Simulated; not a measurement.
**Stability checks on a candidate for TiCl2**

The cell was found from a structure generator's guess, not taken from experiment.

The calculation used an electronic-structure code, DFT PBE, scalar-relativistic, plane waves, PAW. Plane waves to 420 eV, a 9×9×1 mesh through Γ for the 3-atom cell and 0.02 eV Gaussian smearing; no spin polarisation.

Only a and b repeat, and vacuum parts the sheet from its images along c.

```yaml
crystal:
  periodic: [true, true, false]
  lattice:
    - [3.27749, 0.00000, 0.00000]
    - [-1.63874, 2.83839, 0.00000]
    - [0.00000, 0.00000, 29.73775]
  atoms:
    - { symbol: Ti, position: [0.00000, 0.00000, 0.28583] }
    - { symbol: Cl, position: [0.66667, 0.33333, 0.23262] }
    - { symbol: Cl, position: [0.66667, 0.33333, 0.33905] }
```

Energies over the elements count from the elements' standard structures at the same level (Cl₂ as a molecule), with no fitted energy shifts.

Question: These tests were run: energy against the elements; random kick, then relaxation without symmetry; phonons on a 3×3×1 q mesh. What do they show?

Answer:

| test | result |
| --- | --- |
| energy against the elements | −1.562 eV/atom |
| random kick, then relaxation without symmetry | returns |
| phonons on a 3×3×1 q mesh | no imaginary mode on the mesh |

It fails none of these tests. Whether a mixture of other phases lies lower isn't tested here.

The kick test ran on a coarse mesh. The run for the phonons used a 9×9×1 k mesh.

Wall time of the runs, where recorded: PBE single point (3 atoms), 12 s; PBE cell relaxation (2 runs, 3 atoms), 25 to 42 s each; PBE phonon run, 5.9 min. They ran on one thread of Arm Neoverse V2. Launch command: `dft run input.yaml --threads 1 --pin off --max-ram 2048MiB --backend cpu --events-out ev --progress --plain --runs-dir out`. The times give a sense of scale, and aren't a controlled comparison. The hosts were shared, and the program was a development build.
